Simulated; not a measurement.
**Kick test of a cell of Zn2SeS**

The cell was found from a structure generator's guess, not taken from experiment.

All numbers below come from DFT PBE, scalar-relativistic, plane waves, PAW. Cutoff 420 eV; k points 12×12×2 on the computed 8-atom cell (Γ-centred); Gaussian smearing, width 0.02 eV; no spin polarisation.

The cell below (8 atoms, space group P3m1 (No. 156)) is relaxed within its symmetry.

```
Zn Se S
1.0
     3.94951    0.00000    0.00000
    -1.97475    3.42037    0.00000
     0.00000    0.00000   12.93264
Zn Se S
4 2 2
Direct
  0.00000 0.00000 0.01080
  0.00000 0.00000 0.48956
  0.33333 0.66667 0.25002
  0.66667 0.33333 0.75027
  0.00000 0.00000 0.68146
  0.66667 0.33333 0.94182
  0.00000 0.00000 0.19287
  0.33333 0.66667 0.43320
```

For the test it was strained at random (σ = 1.5 % a component), the atoms were moved at random (σ = 0.10 Å), and all was relaxed again on a coarse 6×6×1 mesh (in the run’s order of axes) with 0.10 eV smearing, with no symmetry imposed.

Task: Does it come back?

Result: It returns, within 1 meV/atom of the unmoved cell on that mesh and with the same symmetry when read at 0.1 Å. No instability shows in this cell; modes of other wave vectors, which need another repeat, aren't tested.

Wall times with 8 atoms in the input, where recorded: PBE single point, 3.2 s; PBE cell relaxation (2 runs), 36 to 49 s each. They ran on one thread of Intel Xeon 6975P-C (Granite Rapids). The times give a sense of scale, and aren't a controlled comparison. The hosts were shared with other jobs. The program was a development build.
